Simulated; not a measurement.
# BaB3: rattling a relaxed structure

Method: DFT PBE, scalar-relativistic, plane waves, PAW. Cutoff 420 eV; k points 8×8×8 on the computed 4-atom cell (Γ-centred); Gaussian smearing, width 0.10 eV; no spin polarisation.

The cell below (4 atoms, Pm-3m (No. 221)) is relaxed within its symmetry. It is a trial structure, and others of BaB3 can lie lower.

```
Ba B
1.0
     5.53476    0.00000    0.00000
     0.00000    5.53476    0.00000
     0.00000    0.00000    5.53476
Ba B
1 3
Direct
  0.00000 0.00000 0.00000
  0.50000 0.00000 0.00000
  0.00000 0.50000 0.00000
  0.00000 0.00000 0.50000
```

For the test a repeat of it with 8 atoms was strained at random by about 1.5 %, the atoms were moved at random (σ = 0.15 Å), and all was relaxed without symmetry on a coarse k mesh with 0.1 eV smearing.

For metals, differences of a few meV/atom aren't resolved.

(1) What happens?

Results:

(1) It doesn't return. The energy falls by 3354 meV/atom on that mesh, the volume changes by -58.3 %, and the end has space group P1 (No. 1) at a loose tolerance.

Cost: 3 runs of about 11 core-minutes in all, on Intel Xeon Platinum 8488C (Sapphire Rapids) (shared hosts).